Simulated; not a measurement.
Equation of state of tungsten, dhcp

These are results of an electronic-structure code, DFT, r2SCAN, plane waves (500 eV) with PAW, scalar-relativistic, not measurements. (PAW data from PBE, frozen cores regenerated.)

The cell is scaled uniformly from the relaxed one, with fractional coordinates and shape fixed. Energies are extrapolated to zero smearing, pressures are those at the given smearing. Magnetic state: spin not included.

```csv
V (Å³/atom),E − E₀ (meV/atom),P (GPa)
14.318,267.5,48.87
14.969,110.4,29.27
15.620,25.5,13.20
16.270,-0.1,0.02
16.921,22.9,-10.76
17.572,85.6,-19.56
18.223,180.7,-26.71
```

(1) Fit a third-order Birch-Murnaghan equation.

Results:

(1) V₀ = 16.27 Å³/atom, B₀ = 297 GPa, B₀′ = 4.0.

Timing: 7 timed runs behind this (r2SCAN equation of state) took 21 to 33 s of wall time each (median 28 s), on one thread of Intel Xeon Platinum 8259CL (Skylake/Cascade Lake). Shared hosts; development build.
